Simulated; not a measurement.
# BaZn2As2: the cost of one run

Program: an electronic-structure code. Level of theory: DFT PBE, scalar-relativistic, plane waves, PAW. These are calculated values, not measurements.

## (1) Starting point

It takes space group I4/mmm (No. 139, tetragonal). Conventional cell: a = 4.108 Å, b = 4.108 Å, c = 13.622 Å, α = 90.00°, β = 90.00°, γ = 90.00°. Ba (site symmetry 4/mmm) is surrounded by 8 As at 3.46 Å and 8 Zn at 3.98 Å. Zn (site symmetry -4m2) has 4 As at 2.55 Å and 4 Zn at 2.90 Å in its first shell of neighbours. Around As (site symmetry 4mm) lie 4 Zn at 2.55 Å and 4 Ba at 3.46 Å.

As a file:

```xyz
5
Lattice="-2.0538 2.0538 6.8110 2.0538 -2.0538 6.8110 2.0538 2.0538 -6.8110" Properties=species:S:1:pos:R:3 pbc="T T T"
Ba    0.0000    0.0000    0.0000
Zn    0.0000    2.0538    3.4055
Zn    2.0538    0.0000    3.4055
As    0.0000    0.0000    8.6991
As    0.0000    0.0000    4.9228
```

(A quick probe on a coarse mesh, which set the mesh and smearing, is not shown.)

## (3) Full relaxation

input.yaml reads:

```yaml
crystal:
  lattice:
    - [-2.0537858606, 2.0537858606, 6.8109733398]
    - [2.0537858606, -2.0537858606, 6.8109733398]
    - [2.0537858606, 2.0537858606, -6.8109733398]
  atoms:
    - { symbol: Ba, position: [0.0, 0.0, 0.0] }
    - { symbol: Zn, position: [0.75, 0.25, 0.5] }
    - { symbol: Zn, position: [0.25, 0.75, 0.5] }
    - { symbol: As, position: [0.63861088, 0.63861088, 0.0] }
    - { symbol: As, position: [0.36138912, 0.36138912, 0.0] }
basis:
  ecutwfc: 420
kpoints:
  mp_grid: { grid: [14, 14, 14] }
hamiltonian:
  xc: pbe
scf:
  occupations: { method: gaussian, width: 0.1 }
output:
  forces: true
  stress: true
  eigenvalues: true
  write_density: true
  write_potential: true
  elf: true
  volumetric_format: npy
relax:
  adjacent_minimum: "off"
  f_tol: 0.01
  max_steps: 80
  cell: { stress_tol: 0.05 }
```

The run is started by

```sh
dft run input.yaml --threads 1 --pin off --max-ram 2560MiB --backend cpu --events-out ev --progress --plain --runs-dir out
```

**Question.** How long does this run take on 1 thread of Arm Neoverse V1, shared host, and how much memory does it need?

About 8.6 min, with a peak of 1 GiB.
